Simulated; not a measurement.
All numbers below come from DFT PBE, scalar-relativistic, plane waves, PAW. All cells share a 420 eV cutoff and Γ-centred k meshes spaced about 0.3 Å⁻¹ or finer (0.25 for metals, 2π included). Collinear spin where magnetic atoms keep a moment.

All energies are static (0 K, no zero-point motion).

Two relaxed structures of MnNbB3:

1. (no moments)

```yaml
crystal:
  lattice:
    - [3.42294, 0.00000, 0.00000]
    - [-1.71147, 2.96435, 0.00000]
    - [0.00000, 0.00000, 4.59021]
  atoms:
    - { symbol: Mn, position: [0.00000, 0.00000, 0.50000] }
    - { symbol: Nb, position: [0.33333, 0.66667, 0.00000] }
    - { symbol: B, position: [0.66667, 0.33333, 0.69371] }
    - { symbol: B, position: [0.66667, 0.33333, 0.30628] }
    - { symbol: B, position: [0.33333, 0.66667, 0.50000] }
```

2. (no moments)

```yaml
crystal:
  lattice:
    - [2.78363, 0.00000, 0.00000]
    - [0.00000, 2.78363, 0.00000]
    - [0.00000, 0.00000, 6.04506]
  atoms:
    - { symbol: Mn, position: [0.50000, 0.50000, 0.81436] }
    - { symbol: Nb, position: [0.50000, 0.50000, 0.38358] }
    - { symbol: B, position: [0.00000, 0.00000, 0.64681] }
    - { symbol: B, position: [0.50000, 0.00000, 0.06744] }
    - { symbol: B, position: [0.00000, 0.50000, 0.06744] }
```

Question: Which would you expect to be lower, and how large is the difference?

Answer: Cell 1 is lower, by 54 meV/atom. Cell 1 has space group P-6m2 (No. 187), 9.3 Å³/atom and no gap on its mesh; cell 2 has space group P4mm (No. 99), 9.4 Å³/atom and no gap. Counting B atoms around Mn and Nb (those within 1.25 times the shortest such distance or 1.15 times the sum of covalent radii; a plus sign parts nearer from farther groups), cell 1 has Mn 3+6, Nb 8 and cell 2 has Mn 8, Nb 8. Cell 1 holds B–B pairs (shortest 1.78 Å); cell 2 holds B–B nets (shortest 1.97 Å). In cell 1, around Mn lie 3 B at 1.98 Å, 6 B at 2.17 Å and 6 Nb at 3.03 Å; around Nb lie 8 B at 2.30–2.43 Å and 6 Mn at 3.03 Å; B on a site of symmetry 3m is surrounded by 1 B at 1.78 Å, 3 B at 2.17 Å, 3 Mn at 2.17 Å and 3 Nb at 2.43 Å; 1 more site not described. In cell 2, Mn has 4 B at 2.07 Å, 4 B at 2.21 Å and 1 Nb at 2.60 Å; Nb is surrounded by 4 B at 2.36 Å, 4 B at 2.53 Å, 1 Mn at 2.60 Å and 4 Nb at 2.78 Å; B on a site of symmetry 4mm has 4 Mn at 2.21 Å, 4 Nb at 2.53 Å and 8 B at 2.78–2.90 Å; 1 more site not described. Both come from trial cells of a structure search, whose lowest cell (Amm2, 9.4 Å³/atom) lies 170 meV/atom below the lower of the two.

Trial moments fell under 0.15 μB along the way in P-6m2 and P4mm; another start might hold them. With atoms moved at random, cell 1 (by 170 meV/atom) fell into a lower structure. Cell 2 had no clear such test and can be a saddle point. Some types were kept out of the candidates beforehand, so the set may lack a known form.

Run times: 5 of the runs behind this (PBE cell relaxation; inputs of 5 atoms) took 54 s to 4.6 min of wall time each (median 89 s), on one thread of Intel Xeon at 2.7 GHz. Launch command: `dft run input.yaml --threads 1 --pin off --max-ram 2560MiB --backend cpu --events-out ev --progress --plain --runs-dir out`. The hosts were shared with other jobs. The program was a development build.
